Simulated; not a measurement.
input.yaml

```yaml
crystal:
  lattice:
    - [0.0, 3.3120884304, 3.3120884304]
    - [3.3120884304, 0.0, 3.3120884304]
    - [3.3120884304, 3.3120884304, 0.0]
  atoms:
    - { symbol: Pb, position: [0.125, 0.125, 0.125] }
    - { symbol: Pb, position: [0.875, 0.875, 0.875] }
hamiltonian:
  xc: pbesol
  pseudopotentials:
    kind: paw
    paw:
      Pb: "pseudopotentials/Pb.paw"
basis:
  ecutwfc: 420
  fft_grid_basis: typed
kpoints:
  mp_grid: { grid: [9, 9, 9], shift: [0, 0, 0] }
magnetization:
  spin_polarized: false
scf:
  occupations: { method: fermi_dirac, width: 0.1 }
  lower_state_search: "off"
output:
  stress: true
```

Terminal output

```
Warning: the record states the generating functional pbe (its physics header spells it `PBE`), which answers neither for hamiltonian.xc's functional nor for the pbesol family's — results may be inconsistent (PPs are generated against a specific XC)
Engine: dft, aarch64-unknown-linux-gnu
Pseudopotentials: kind: paw
Pseudopotential: Pb, paw, valence charge 14, recommended cutoff 420 eV (normal) 
Functional definition: PBEsol
  exchange = pbesol_x
  correlation = pbesol_c
Crystal: 2 atoms, lattice volume = 72.667 Å³
Basis set: ecut = 420 eV, 1411 PW (Γ)
Bands: 18, of which v1, the nominal top of the filled ones, is band 14 counted from 1 (13 counted from 0)
Symmetry: 48 space group operations
Space group: Fd-3m (ITA 227), of the structure as read, at distance tolerance 4.2e-5 Å
k-points: 35 of 729
Non-local potential: Pb, projectors of the file, l = 0: 2, l = 1: 2, l = 2: 2, l = 3: 2
PAW form: soft (Blöchl's): semilocal exchange-correlation on the pseudo side does not see the compensation charge
PAW frozen core: Pb, regenerated for the run's functional, and the local potential with it (the file was generated under x = pbe(κ = 0.804, μ = 0.2195149727645171), c = pbe(β = 0.06672455060314922))
PAW one-centre angular grid: Pb, 590 points (default); XC on 64 Gauss nodes
Initial density: superposition of atomic densities (neutral atoms: chi_scale 0, normalization atom), corrected by the library's trained network
Initial wavefunctions: pseudopotential atomic-orbital guess
Functional: x = pbesol(κ = 0.804, μ = 0.12345679012345678), c = pbesol(β = 0.046)
SCF iter   1: F=—  HF=-23509.107283 eV  |F-HF|=—  |Δ(HF+E_count)|=         —  Δρ=2.12e-3  dr2=4.31e-3  ethr=1.77e-3  ⟨swp⟩=6.0  Hψ=3345  notcnv=0
SCF iter   2: F=—  HF=-23509.105410 eV  |F-HF|=—  |Δ(HF+E_count)|=   1.87e-3  Δρ=3.72e-4  dr2=1.26e-4  ethr=1.54e-5  ⟨swp⟩=2.2  Hψ=1375  notcnv=0
SCF iter   3: F=—  HF=-23509.105588 eV  |F-HF|=—  |Δ(HF+E_count)|=   1.78e-4  Δρ=1.68e-4  dr2=1.87e-5  ethr=4.50e-7  ⟨swp⟩=2.3  Hψ=1124  notcnv=0
SCF iter   4: F=—  HF=-23509.105643 eV  |F-HF|=—  |Δ(HF+E_count)|=   5.52e-5  Δρ=2.95e-5  dr2=5.20e-7  ethr=6.66e-8  ⟨swp⟩=3.0  Hψ=1148  notcnv=0
iter 5 did not close the SCF: its close was put off for the readings that it lacked (scf_convergence_deferred on its scf_iter line)
SCF iter   5: F=-23509.105643 eV  HF=-23509.105643 eV  |F-HF|=1.11e-8  |Δ(HF+E_count)|=   2.94e-9  Δρ=4.77e-6  dr2=1.12e-8  ethr=1.86e-9  ⟨swp⟩=2.0  Hψ=1119  notcnv=0
SCF iter   6: F=-23509.105643 eV  HF=-23509.105643 eV  |F-HF|=8.37e-11  |Δ(HF+E_count)|=   1.49e-8  Δρ=4.49e-7  dr2=1.32e-10  ethr=4.02e-11  ⟨swp⟩=2.9  Hψ=2120  notcnv=0
SCF 1 converged in 6 iterations: F = -23509.105643 eV  dr2 = 1.32e-10
SCF converged after 6 iterations
Free energy (F): -23509.105643 eV
Harris-Foulkes:  -23509.105643 eV  (|F-HF|=8.37e-11)
Internal energy: -23509.094452 eV  (E = F + TS)
E sigma→0 (E₀):  -23509.100047 eV
Entropy (-TS):   -0.011191 eV (-5.595 meV/atom)
Fermi energy:    8.342100 eV
--- Per-component energies (eV) ---
  E_band       = -150.598452
  E_kinetic    = 584.643686
  E_local      = -2602.772409  (includes V_loc(G=0)·N_el)
  E_nonlocal   = 703.916595
  E_hartree    = 1054.744965
  E_xc         = -437.458498
  E_vxc        = -265.185890  (∫ρ·V_xc dr)
  E_paw        = -20517.166517  (= ΣΔE_a)
  E_vpaw       = -680.690011  (= ΣTr[D̂ρ^β])
  E_aug_tail   = 0.000090  (compensation charges beyond the density's cutoff)
  E_ewald      = -2295.126596
  E_core_change = 0.124233  (= ΣΔE_core)
  E_smearing   = -0.011191  (= −TS)
  E_closure    = 0.000000  (closes the sum)
  Σ components = -23509.105643   (vs F -23509.105643, Δ=0.00e0)
--- Stress (GPa, compression-positive) ---
        5.194027      -0.000000      -0.000000
        0.000000       5.194027       0.000000
        0.000000       0.000000       5.194027
  P = ⅓ Tr σ = 5.1940 GPa (51.940 kbar)
```

Time and hardware: the PBEsol equation of state behind this (2 atoms in its input) took 1.4 s (wall time) on 2 threads (processor not recorded). The program was a development build.
